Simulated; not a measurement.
**ThP (CrB-type structure)**

Computed with an electronic-structure code (plane waves, PAW, 420 eV cutoff): PBE, scalar-relativistic, no spin polarisation, Γ-centred 10×10×8 mesh, 0.05 eV Gaussian smearing; PAW files: the program's generated set soft_2.

```xyz
4
Lattice="1.9216 -5.6793 0.0000 1.9216 5.6793 0.0000 0.0000 0.0000 4.4158" Properties=species:S:1:pos:R:3 pbc="T T T"
Th    1.9216   -4.2172    1.1040
Th    1.9216    4.2172    3.3119
P     1.9216   -1.2882    1.1040
P     1.9216    1.2882    3.3119
```

This is a trial structure; measured cells of the compound in the Crystallography Open Database are in space group Fm-3m (rock salt).

The geometry was relaxed with PBE and stays fixed; the gap of the first row includes a band path, the others are on their meshes. A negative pressure means that the level wants a smaller cell.

| level | k-mesh | gap (eV) | P (GPa) | f electrons (Löwdin) | rough cost (core-min) |
| --- | --- | --- | --- | --- | --- |
| PBE | 10×10×8 | metal | -0.1 | 0.60 | – |
| PBE with spin–orbit coupling | 10×10×8 | metal | -0.3 | 0.57 | 4 |
| LDA | 10×10×8 | metal | -5.2 | 0.60 | 0.5 |
| PBEsol | 10×10×8 | metal | -3.6 | 0.59 | 0.5 |

Give the gap and the pressure for r²SCAN (10×10×8, 500 eV).

Gap zero (metallic), pressure 0.6 GPa; cost about 70 core-seconds.

**Why the levels differ.**

The pressures rise from LDA over PBEsol to PBE. The gradient terms favour an uneven density and so weaken the binding; PBEsol's are smaller than PBE's, and LDA has none.

Pressures are a third of the stress tensor's trace; costs are rough, on shared cores.
